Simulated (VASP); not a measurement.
# NaCl: band structure

NaCl, Fm-3m (no. 225), 2 atoms in the cell. LDA; PAW potentials Cl, Na_pv (LDA set).

What the run is for: bands; k points a path segment: 32; Route: KPOINTS_OPT.

## Input

INCAR:
```
ALGO = Normal
EDIFF = 1E-7
EFERMI = MIDGAP
ENCUT = 520
GGA = CA
GGA_COMPAT = False
ISMEAR = 0
LASPH = True
LCHARG = False
LREAL = False
LWAVE = False
NBANDS = 29
NELM = 120
PREC = Accurate
SIGMA = 0.03
```

KPOINTS:
```
Automatic mesh
0
Gamma
  9 9 9
  0 0 0
```

KPOINTS_OPT:
```
path GXWKGLUWLK,UX
32
line-mode
reciprocal
 0.0000000000  0.0000000000  0.0000000000  G
 0.5000000000  0.0000000000  0.5000000000  X

 0.5000000000  0.0000000000  0.5000000000  X
 0.5000000000  0.2500000000  0.7500000000  W

 0.5000000000  0.2500000000  0.7500000000  W
 0.3750000000  0.3750000000  0.7500000000  K

 0.3750000000  0.3750000000  0.7500000000  K
 0.0000000000  0.0000000000  0.0000000000  G

 0.0000000000  0.0000000000  0.0000000000  G
 0.5000000000  0.5000000000  0.5000000000  L

 0.5000000000  0.5000000000  0.5000000000  L
 0.6250000000  0.2500000000  0.6250000000  U

 0.6250000000  0.2500000000  0.6250000000  U
 0.5000000000  0.2500000000  0.7500000000  W

 0.5000000000  0.2500000000  0.7500000000  W
 0.5000000000  0.5000000000  0.5000000000  L

 0.5000000000  0.5000000000  0.5000000000  L
 0.3750000000  0.3750000000  0.7500000000  K

 0.6250000000  0.2500000000  0.6250000000  U
 0.5000000000  0.0000000000  0.5000000000  X
```

POSCAR:
```
NaCl
1.0
    0.0000000000      2.7940632177      2.7940632177
    2.7940632177      0.0000000000      2.7940632177
    2.7940632177      2.7940632177      0.0000000000
Cl Na
1 1
Direct
    0.5000000000      0.5000000000      0.5000000000
    0.0000000000      0.0000000000      0.0000000000
```

Commands:
```
cat potpaw_LDA.64/Cl/POTCAR potpaw_LDA.64/Na_pv/POTCAR > POTCAR
mpirun -np 1 vasp_std > vasp.out
```

## Result

- Smallest gap over path and mesh (eV): 4.804
- Fermi level (eV): 1.616

Limits: LDA gaps are mostly well below measured ones.

VASP 6.6.1 took 160 s on 1 core (Intel Xeon Platinum 8488C (Sapphire Rapids)), a shared host.
